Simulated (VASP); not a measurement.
Wanted: the native input for a VASP 6.6.1 run.

```yaml
Task: single point
Functional: PBE
Potentials_or_basis: VASP PAW PBE potentials, release 64 (Si, As)
Cutoff: 520 eV
k_mesh: 6 × 6 × 1
Occupations: gaussian, width 0.1 eV
Spin: no spin polarisation
Dipole_correction: yes
Further_INCAR_settings: ALGO = Fast; EDIFF = 1e-07; NBANDS = 12
```

The structure of SiAs lies in POSCAR:

```
SiAs
1.0
    4.0248742900      0.0000000000      0.0000000000
   -2.0124376100      3.4856434800      0.0000000000
    0.0000000000      0.0000000000     14.0000000000
Si As
1 1
Direct
    0.3333333300      0.6666666700      0.5000000000
    0.0000000000      0.0000000000      0.5000000000
```

The cell was built by a generator and needn't be a form met in nature.

The cell isn't the ideal one: species swapped into a sheet of the SiAu type.

The input as run:

INCAR

```
PREC = Accurate ; ENCUT = 520
EDIFF = 1E-7 ; ISMEAR = 0
SIGMA = 0.1 ; LREAL = F
LASPH = T ; NELM = 100
ALGO = Fast ; ISIF = 2
LWAVE = F ; LCHARG = F
LDIPOL = T ; IDIPOL = 3
DIPOL = 0.5 0.5 0.500 ; GGA = PE
NBANDS = 12
```

KPOINTS

```
regular mesh
0
Gamma
  6 6 1
```

Potentials or basis: VASP PAW PBE potentials, release 64 (Si, As).

Launch:

```sh
$ cat potpaw_PBE.64/Si/POTCAR potpaw_PBE.64/As/POTCAR > POTCAR
$ mpirun -np 1 vasp_std > vasp.out
```

Results of the run:

```yaml
Band_gap_on_the_k_mesh: none (metal or under the smearing width)
```

Wall time 57 s on 1 thread of AMD EPYC 7R43 64-Core Processor (Zen 3) (shared host), peak memory 0.25 GiB.
